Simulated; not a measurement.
## Ge in Cu(100), 2x2: scattering by a point defect

Aim: the resistance that Ge in Cu(100), 2x2 adds to the host.

Calculated with an electronic-structure code; plane-wave DFT, PBE, PAW files; ballistic transport by layer matching (Landauer), zero bias; PAW set soft_1, in the first sound run; inputs show where later runs differ.

## 1. Starting point

The cell holds 56 atoms: 55 Cu and 1 Ge. Cell: a = 5.112 Å, b = 5.112 Å, c = 25.305 Å, α = 90.0°, β = 90.0°, γ = 90.0°. It derives from Cu. Regions: lead, 32 atoms (32 Cu); scattering region, 24 atoms (23 Cu and 1 Ge). The structure is stacked along c, and the current runs across the ab planes.

## 2. Transmission at ideal sites

The defect sits in one plane of the supercell, all atoms on ideal sites; the layers about the cell's end are the lead. The mesh across the current, 10×10, is finer than the density's, because channels open and close sharply across the zone. Energies from -0.1 to 0.1 eV in steps of 0.05 eV are too few for the program's thermal sum, so it prints no conductance; for a metal the transmission near the Fermi level serves, at a fraction of the cost.

The input, input.yaml:

```yaml
crystal:
  lattice:
    - [5.1123254594, 0.0, 0.0]
    - [0.0, 5.1123254594, 0.0]
    - [0.0, 0.0, 25.30472]
  atoms:
    - { symbol: Cu, position: [0.0, 0.0, 0.0357142857] }
    - { symbol: Cu, position: [0.0, 0.5, 0.0357142857] }
    - { symbol: Cu, position: [0.5, 0.0, 0.0357142857] }
    - { symbol: Cu, position: [0.5, 0.5, 0.0357142857] }
    - { symbol: Cu, position: [0.25, 0.25, 0.1071428571] }
    - { symbol: Cu, position: [0.25, 0.75, 0.1071428571] }
    - { symbol: Cu, position: [0.75, 0.25, 0.1071428571] }
    - { symbol: Cu, position: [0.75, 0.75, 0.1071428571] }
    - { symbol: Cu, position: [0.0, 0.0, 0.1785714286] }
    - { symbol: Cu, position: [0.0, 0.5, 0.1785714286] }
    - { symbol: Cu, position: [0.5, 0.0, 0.1785714286] }
    - { symbol: Cu, position: [0.5, 0.5, 0.1785714286] }
    - { symbol: Cu, position: [0.25, 0.25, 0.25] }
    - { symbol: Cu, position: [0.25, 0.75, 0.25] }
    - { symbol: Cu, position: [0.75, 0.25, 0.25] }
    - { symbol: Cu, position: [0.75, 0.75, 0.25] }
    - { symbol: Cu, position: [0.0, 0.0, 0.3214285714] }
    - { symbol: Cu, position: [0.0, 0.5, 0.3214285714] }
    - { symbol: Cu, position: [0.5, 0.0, 0.3214285714] }
    - { symbol: Cu, position: [0.5, 0.5, 0.3214285714] }
    - { symbol: Cu, position: [0.25, 0.25, 0.3928571429] }
    - { symbol: Cu, position: [0.25, 0.75, 0.3928571429] }
    - { symbol: Cu, position: [0.75, 0.25, 0.3928571429] }
    - { symbol: Cu, position: [0.75, 0.75, 0.3928571429] }
    - { symbol: Cu, position: [0.0, 0.0, 0.4642857143] }
    - { symbol: Cu, position: [0.0, 0.5, 0.4642857143] }
    - { symbol: Cu, position: [0.5, 0.0, 0.4642857143] }
    - { symbol: Cu, position: [0.5, 0.5, 0.4642857143] }
    - { symbol: Ge, position: [0.25, 0.25, 0.5357142857] }
    - { symbol: Cu, position: [0.25, 0.75, 0.5357142857] }
    - { symbol: Cu, position: [0.75, 0.25, 0.5357142857] }
    - { symbol: Cu, position: [0.75, 0.75, 0.5357142857] }
    - { symbol: Cu, position: [0.0, 0.0, 0.6071428571] }
    - { symbol: Cu, position: [0.0, 0.5, 0.6071428571] }
    - { symbol: Cu, position: [0.5, 0.0, 0.6071428571] }
    - { symbol: Cu, position: [0.5, 0.5, 0.6071428571] }
    - { symbol: Cu, position: [0.25, 0.25, 0.6785714286] }
    - { symbol: Cu, position: [0.25, 0.75, 0.6785714286] }
    - { symbol: Cu, position: [0.75, 0.25, 0.6785714286] }
    - { symbol: Cu, position: [0.75, 0.75, 0.6785714286] }
    - { symbol: Cu, position: [0.0, 0.0, 0.75] }
    - { symbol: Cu, position: [0.0, 0.5, 0.75] }
    - { symbol: Cu, position: [0.5, 0.0, 0.75] }
    - { symbol: Cu, position: [0.5, 0.5, 0.75] }
    - { symbol: Cu, position: [0.25, 0.25, 0.8214285714] }
    - { symbol: Cu, position: [0.25, 0.75, 0.8214285714] }
    - { symbol: Cu, position: [0.75, 0.25, 0.8214285714] }
    - { symbol: Cu, position: [0.75, 0.75, 0.8214285714] }
    - { symbol: Cu, position: [0.0, 0.0, 0.8928571429] }
    - { symbol: Cu, position: [0.0, 0.5, 0.8928571429] }
    - { symbol: Cu, position: [0.5, 0.0, 0.8928571429] }
    - { symbol: Cu, position: [0.5, 0.5, 0.8928571429] }
    - { symbol: Cu, position: [0.25, 0.25, 0.9642857143] }
    - { symbol: Cu, position: [0.25, 0.75, 0.9642857143] }
    - { symbol: Cu, position: [0.75, 0.25, 0.9642857143] }
    - { symbol: Cu, position: [0.75, 0.75, 0.9642857143] }
kpoints:
  mp_grid: { grid: [4, 4, 1] }
hamiltonian:
  xc: pbe
  pseudopotentials: { kind: paw, paw: { folder: soft_1 } }
scf:
  occupations: { method: fermi_dirac, width: 0.1 }
output:
  transmission: { leads: [[0, 4]], kmesh: [10, 10], e_range: [-0.1, 0.1], de: 0.05 }
  write_potential: true
  write_density: true
  volumetric_format: npy
  elf: true
```

The run is started by

```sh
$ dft run input.yaml --threads 4 --pin off --max-ram 15360MiB --backend cpu --events-out ev --progress --plain --runs-dir out
```

Numbers of over 12 decimals in the logs are rounded to 6 here.

The program printed:

```text
Engine: dft, x86_64-unknown-linux-gnu
Pseudopotentials: kind: paw
Pseudopotential: Cu, paw, valence charge 19, recommended cutoff 420 eV (normal), soft_1/Cu.paw
Pseudopotential: Ge, paw, valence charge 14, recommended cutoff 420 eV (normal), soft_1/Ge.paw
Functional definition: PBE
  parameter kappa = 0.804
  parameter beta = 0.066725
  exchange = pbe_x(kappa = kappa, mu = beta*pi^2/3)
  correlation = pbe_c(beta = beta)
Crystal: 56 atoms, lattice volume = 661.361 Å³
Basis set: ecut = 420 eV, 12885 PW (Γ)
Bands: 636, of which v1, the nominal top of the filled ones, is band 530 counted from 1 (529 counted from 0)
Symmetry: 16 space group operations
Space group: P4/mmm (ITA 123), of the structure as read, at distance tolerance 8.7e-5 Å
k-points: 6 of 16
Non-local potential: Cu, projectors of the file, l = 0: 3, l = 1: 2, l = 2: 3, l = 3: 1
Non-local potential: Ge, projectors of the file, l = 0: 2, l = 1: 2, l = 2: 3, l = 3: 1
PAW form: soft (Blöchl's): semilocal exchange-correlation on the pseudo side does not see the compensation charge
PAW one-centre angular grid: Cu, 590 points (default); XC on 64 Gauss nodes
PAW one-centre angular grid: Ge, 590 points (default); XC on 64 Gauss nodes
Initial density: superposition of atomic densities (chi_scale 0.1, normalization cell, long waves kept (reshape's long-wave potential 0.42 eV rms))
Initial wavefunctions: pseudopotential atomic-orbital guess
Functional: x = pbe(κ = 0.804, μ = 0.219515), c = pbe(β = 0.066725)
SCF iter   1: F=—  HF=-368732.855989 eV  |F-HF|=—  |Δ(HF+E_count)|=         —  Δρ=2.76e-1  dr2=6.20e2  ethr=3.10e-3  ⟨swp⟩=4.7  Hψ=11540  notcnv=0  defer=19
preconditioner: auto → Kerker (q_TF=auto, 2.951 Å⁻¹)  [metal: Δε(μ)=0.013 eV  Ē_g=9.477 eV  σ=0.100 eV  W_gap=0.03  n_scr=306 (ndim 8)  ℏωp=35.9 eV  f_vac=0.000  D(μ)=29.54/eV (n_scr^D=266)]
SCF iter   2: F=—  HF=-368690.483724 eV  |F-HF|=—  |Δ(HF+E_count)|=    4.24e1  Δρ=8.51e-2  dr2=1.98e2  ethr=3.10e-3  ⟨swp⟩=2.0  Hψ=7287  notcnv=0  defer=458
SCF iter   3: F=—  HF=-368682.335913 eV  |F-HF|=—  |Δ(HF+E_count)|=    8.15e0  Δρ=5.06e-2  dr2=6.40e1  ethr=3.10e-3  ⟨swp⟩=2.0  Hψ=4494  notcnv=0  defer=482
SCF iter   4: F=—  HF=-368679.787298 eV  |F-HF|=—  |Δ(HF+E_count)|=    2.55e0  Δρ=1.61e-2  dr2=3.35e1  ethr=3.10e-3  ⟨swp⟩=2.2  Hψ=5156  notcnv=0  defer=482
SCF iter   5: F=—  HF=-368680.213188 eV  |F-HF|=—  |Δ(HF+E_count)|=   4.26e-1  Δρ=1.18e-2  dr2=2.19e1  ethr=3.10e-3  ⟨swp⟩=1.0  Hψ=4392  notcnv=0  defer=482
SCF iter   6: F=—  HF=-368679.977530 eV  |F-HF|=—  |Δ(HF+E_count)|=   2.36e-1  Δρ=1.37e-2  dr2=7.57e0  ethr=2.07e-3  ⟨swp⟩=2.0  Hψ=3382  notcnv=0  defer=482
SCF iter   7: F=—  HF=-368679.869929 eV  |F-HF|=—  |Δ(HF+E_count)|=   1.08e-1  Δρ=5.05e-3  dr2=1.18e0  ethr=7.15e-4  ⟨swp⟩=1.7  Hψ=3877  notcnv=0  defer=482
SCF iter   8: F=—  HF=-368679.856338 eV  |F-HF|=—  |Δ(HF+E_count)|=   1.36e-2  Δρ=2.89e-3  dr2=2.96e-1  ethr=1.11e-4  ⟨swp⟩=1.0  Hψ=3860  notcnv=0  defer=486
SCF iter   9: F=—  HF=-368679.850946 eV  |F-HF|=—  |Δ(HF+E_count)|=   5.39e-3  Δρ=1.74e-3  dr2=1.08e-2  ethr=2.79e-5  ⟨swp⟩=1.3  Hψ=3337  notcnv=0  defer=486
SCF iter  10: F=—  HF=-368679.850010 eV  |F-HF|=—  |Δ(HF+E_count)|=   9.37e-4  Δρ=3.51e-4  dr2=6.76e-3  ethr=1.02e-6  ⟨swp⟩=2.0  Hψ=6524  notcnv=0  defer=486
SCF iter  11: F=—  HF=-368679.849903 eV  |F-HF|=—  |Δ(HF+E_count)|=   1.07e-4  Δρ=1.98e-4  dr2=2.07e-3  ethr=6.39e-7  ⟨swp⟩=1.0  Hψ=3330  notcnv=0  defer=486
SCF iter  12: F=—  HF=-368679.849995 eV  |F-HF|=—  |Δ(HF+E_count)|=   9.22e-5  Δρ=1.14e-4  dr2=3.37e-4  ethr=1.95e-7  ⟨swp⟩=1.0  Hψ=3330  notcnv=0  defer=486
SCF iter  13: F=—  HF=-368679.849900 eV  |F-HF|=—  |Δ(HF+E_count)|=   9.50e-5  Δρ=4.94e-5  dr2=5.01e-5  ethr=3.18e-8  ⟨swp⟩=2.0  Hψ=5036  notcnv=0  defer=486
SCF iter  14: F=—  HF=-368679.850133 eV  |F-HF|=—  |Δ(HF+E_count)|=   2.33e-4  Δρ=1.86e-5  dr2=8.06e-6  ethr=4.73e-9  ⟨swp⟩=2.0  Hψ=4475  notcnv=0  defer=486
SCF iter  15: F=—  HF=-368679.850133 eV  |F-HF|=—  |Δ(HF+E_count)|=   1.75e-7  Δρ=5.88e-6  dr2=1.20e-6  ethr=7.61e-10  ⟨swp⟩=1.8  Hψ=4224  notcnv=0  defer=486
SCF iter  16: F=—  HF=-368679.850133 eV  |F-HF|=—  |Δ(HF+E_count)|=   2.82e-8  Δρ=3.02e-6  dr2=2.69e-7  ethr=1.14e-10  ⟨swp⟩=1.3  Hψ=3376  notcnv=0  defer=486
SCF iter  17: F=-368679.850133 eV  HF=-368679.850133 eV  |F-HF|=3.24e-8  |Δ(HF+E_count)|=   1.98e-9  Δρ=1.64e-6  dr2=3.75e-8  ethr=9.44e-12  ⟨swp⟩=7.3  Hψ=13496  notcnv=0
SCF 1 converged in 17 iterations: F = -368679.850133 eV  dr2 = 3.75e-8
  greatest PAW one-centre occupation: 1.000 electrons in one spin orbital (limit 2), on the Cu atom at site 31 (counted from 0), in its partial waves of l = 0
transmission: 87 of 840 steps passed
transmission: 171 of 840 steps passed
[...]
transmission: 840 of 840 steps passed
SCF converged after 17 iterations
Free energy (F): -368679.850133 eV
Harris-Foulkes:  -368679.850133 eV  (|F-HF|=3.24e-8)
Internal energy: -368679.057404 eV  (E = F + TS)
E sigma→0 (E₀):  -368679.453768 eV
Entropy (-TS):   -0.792729 eV (-14.156 meV/atom)
Fermi energy:    16.475127 eV
--- Per-component energies (eV) ---
  E_band       = -20191.923103
  E_kinetic    = 14494.352128
  E_local      = -249789.385600  (includes V_loc(G=0)·N_el)
  E_nonlocal   = 49153.040380
  E_hartree    = 105985.499300
  E_xc         = -3870.732193
  E_vxc        = -4971.149354  (∫ρ·V_xc dr)
  E_paw        = -101828.608721  (= ΣΔE_a)
  E_vpaw       = -41049.851732  (= ΣTr[D̂ρ^β])
  E_aug_tail   = 0.056578  (compensation charges beyond the density's cutoff)
  E_ewald      = -182823.279275
  E_smearing   = -0.792729  (= −TS)
  E_closure    = -0.000000  (closes the sum)
  Σ components = -368679.850133   (vs F -368679.850133, Δ=0.00e0)
--- Band table (eV; the first three rows and the last of 6) ---
  k-point 0: bands = [... 526 lower, 15.9372, 16.0190, 16.0328, 16.0374, 16.0374, 16.1059, 16.1100, 16.1100, ... 102 higher]
  k-point 1: bands = [... 526 lower, 16.3433, 16.3459, 16.4098, 16.4138, 16.5246, 16.5281, 16.6149, 16.6181, ... 102 higher]
  k-point 2: bands = [... 526 lower, 16.7604, 16.7814, 16.7960, 16.8492, 16.8819, 16.8933, 16.9002, 16.9065, ... 102 higher]
  k-point 5: bands = [... 526 lower, 15.6284, 15.6757, 16.3803, 16.4461, 16.5694, 16.5694, 16.6021, 16.6021, ... 102 higher]
--- Transmission ---
  basis      : 225 plane waves across, 40 finite elements along
  points     : 21, standing for a mesh of 10 x 10
  energies   : 5 from -0.100000 to 0.100000 eV about the Fermi level, 0.050000 eV apart; the leads are filled to 0.000000 eV, and channels, transmission and decay are at 0.000000 eV
  crystal 0  : Cu4, at the sites [0, 4], period 1.8075 Å, over 23.50 Å; its Hamiltonian steps by up to 3.2 meV
    offset         : up to 0.0000 Å between an atom of the period and one for which it stands
    channels       : 3.490000e0 a spin
    conductance    : none, the energies end too early or step too widely for 300 K: set another output.transmission.e_range or a lower de, or, where they end at an eighth of basis.ecutwfc, a higher one
  junction   : crystal 0 to crystal 0, 1.11 to 24.61 Å
    transmission   : 2.966868e0 a spin
    conductance    : none, the energies end too early or step too widely for 300 K: set another output.transmission.e_range or a lower de, or, where they end at an eighth of basis.ecutwfc, a higher one
```

Run time: 3 min. Hardware: 4 threads of Intel Xeon Platinum 8488C (Sapphire Rapids), shared host; peak memory 7.4 GiB.

The column dr2 measures how far the density is from self-consistency, as an energy; F and HF (Harris–Foulkes) agree once it is small.

This run has no spin polarisation although its electron count is odd.

Numbers from this step:

| Property | Result |
| --- | --- |
| free energy | -368679.8501 eV |
| energy at zero smearing | -368679.4538 eV |
| Fermi energy | 16.48 eV |
| cell area | 26.14 Å² |
| transmission per spin nearest the Fermi level | 2.967 |
| open channels per spin nearest the Fermi level | 3.49 |
| step of the lead's potential | 3.2 meV |

Per spin. The transmission, zone mean by energy, zero at the Fermi level:

```tsv
energy (eV)	transmission, zone mean
-0.1000	3.00
-0.0500	3.04
0.0000	2.97
0.0500	3.10
0.1000	3.14
```

Per spin. Table of open channels, zone mean, lead by energy, zero at the Fermi level:

```tsv
energy (eV)	open channels, zone mean, lead
-0.1000	3.57
-0.0500	3.57
0.0000	3.49
0.0500	3.65
0.1000	3.65
```

Transmission over k1 and k2. At 0.0000 eV from the Fermi level.

Ten even steps from '_' (0.94) to '@' (3.94):
```
@@@@@@@@%%__%%@@@@@@
@@@@--@@##==##@@--@@
@@@@@@##==..==##@@@@
##%%##==..__..==##%%
..__==..______..==__
##%%##==..__..==##%%
@@@@@@##==..==##@@@@
@@@@--@@##==##@@--@@
@@@@@@@@%%__%%@@@@@@
@@@@@@@@##..##@@@@@@
```
Columns: k1 (b1) from -0.5 to 0.4; rows upwards: k2 (b2) from -0.5 to 0.4.

Open channels over k1 and k2. At 0.0000 eV from the Fermi level.

Ten even steps from '_' (1.00) to '@' (4.00):
```
@@@@@@@@@@--@@@@@@@@
@@@@--@@@@@@@@@@--@@
@@@@@@@@**--**@@@@@@
@@@@@@****--****@@@@
----@@----__----@@--
@@@@@@****--****@@@@
@@@@@@@@**--**@@@@@@
@@@@--@@@@@@@@@@--@@
@@@@@@@@@@--@@@@@@@@
@@@@@@@@@@--@@@@@@@@
```
Columns: k1 (b1) from -0.5 to 0.4; rows upwards: k2 (b2) from -0.5 to 0.4.

Electrostatic potential energy in the ca plane at fractional y = 0.250, with atoms of Cu and Ge within 0.2 Å of it. With pseudopotentials it is smooth inside the atoms' cores, unlike the true potential.

Ten even steps from '0' (-51 eV) to '9' (19 eV), each cell a mean:
```
99998899999999889999999988999999998899999999
99974469999997446999999744699999974479999997
99840038999984003899998300389999830038999983
99830027999983002799998300279999830027999983
99852258999985225899998522589999952258999985
99987789999998778999999877899999987789999998
99999999999999999999999999999999999999999999
99998899999999889999999888899999998899999999
99974469999997446999998766789999974479999997
99840038999984003899997666679999830038999983
99830027999983002799997666679999830027999983
99852258999985225899998666689999952258999985
99987789999998778999999877899999987789999998
99999999999999999999999999999999999999999999
```
Columns run along c (16.0 Å, from fractional 0.18 to 0.82 of the cell; values clipped at the 3rd and 97th percentile), rows up along a (5.1 Å). Atoms in or near the plane, at fractional coordinates: Cu at (0.25, 0.25), Cu at (0.25, 0.75), Cu at (0.39, 0.25), Cu at (0.39, 0.75), Ge at (0.54, 0.25), Cu at (0.54, 0.75), Cu at (0.68, 0.25), Cu at (0.68, 0.75).

Valence density in the ca plane at fractional y = 0.250, with atoms of Cu and Ge within 0.2 Å of it. It is the smooth field of the valence electrons, not physical close to the nuclei.

Ten steps, logarithmic in the rise over the least value, from '0' (0 e/Å³) to '9' (42 e/Å³), each cell a mean:
```
00000100000000010000000011000000001100000000
00024420000002442000000244200000024420000002
00148951000015895100001588510000158851000014
00159961000015996100001599610000159961000015
00036741000003663100000366410000036631000013
00012210000001221000000122100000012210000001
00000000000000000000000000000000000000000000
00000100000000010000000011000000001100000000
00024420000002442000000133100000024420000002
00148951000015895100001478410000158851000014
00159961000015996100001488510000159961000015
00036741000003663100000255310000036631000013
00012210000001221000000111100000012210000001
00000000000000000000000000000000000000000000
```
Columns run along c (16.0 Å, from fractional 0.18 to 0.82 of the cell), rows up along a (5.1 Å). Atoms in or near the plane, at fractional coordinates: Cu at (0.25, 0.25), Cu at (0.25, 0.75), Cu at (0.39, 0.25), Cu at (0.39, 0.75), Ge at (0.54, 0.25), Cu at (0.54, 0.75), Cu at (0.68, 0.25), Cu at (0.68, 0.75).

ELF in the ca plane at fractional y = 0.250, with atoms of Cu and Ge within 0.2 Å of it. It is the smooth field of the valence electrons, not physical close to the nuclei.

Ten even steps from '0' (0.15) to '9' (0.58), each cell a mean:
```
12210012211221001221122100122112210012211221
12100000221210000022221000002222100000212210
21004600122100560012210055001221005500122100
21007900122100890012210089001221008800122100
21001100122100110012220011002221001100122100
12100001211210000121121000012112100001211210
12321123211232112321123333332112321123211232
12210012211221001221125666653112210012211221
12100000221210000021146643564212100000212210
21004600122100560011256311365211005500122100
21007900122100890011256222265211008800122100
21001100122100110011246411464211001100122100
12100001211210000121136666663112100001211210
12321123211232112321124555542112321123211232
```
Columns run along c (16.0 Å, from fractional 0.18 to 0.82 of the cell), rows up along a (5.1 Å). Atoms in or near the plane, at fractional coordinates: Cu at (0.25, 0.25), Cu at (0.25, 0.75), Cu at (0.39, 0.25), Cu at (0.39, 0.75), Ge at (0.54, 0.25), Cu at (0.54, 0.75), Cu at (0.68, 0.25), Cu at (0.68, 0.75).

Over the solved energies the transmission per spin lies between 2.97 and 3.14, out of 3.59 channels of the lead on average (up to 3.65).

## 3. Resistance at ideal sites

This step: plane-wave DFT, PBE, PAW files; ballistic transport by layer matching (Landauer), zero bias; area resistance of the defect plane and resistivity an atomic per cent; PAW set soft_1.

Numbers from this step:

- area resistance: 0.1666 fΩ m²
- T over the leads' mean channel count: 0.8501
- resistivity per at.% scaled from this dense plane, with the factor 3/4 for isotropic scattering: 2.765 µΩ cm

Averaged over the energies near the Fermi level, 85.0 % of the channels pass, which makes 0.167 fΩ m².

By hand, with T and the leads' channels N averaged over the energies near the Fermi level: RA = A (h/2e²)(1/T − 1/N) = 26.14×10⁻²⁰ m² × 12 906 Ω × (1/3.035 − 1/3.570) = 0.167 fΩ m². Per atomic per cent: RA × A / V_atom × 0.01 × 3/4 = 2.77 µΩ cm, with the host's V_atom = 11.81 Å³.

(Part 1 of 3 ends here.)

[Logs are printed without paths, hosts, clocks, repeated set-up lines and the standing remarks that a program may print on its own settings, such as how far it seeks lower states.]

[Hosts, paths, dates, database ids (printed as entryN), source tags and the programs' standing remarks are cut or masked in the printed files.]
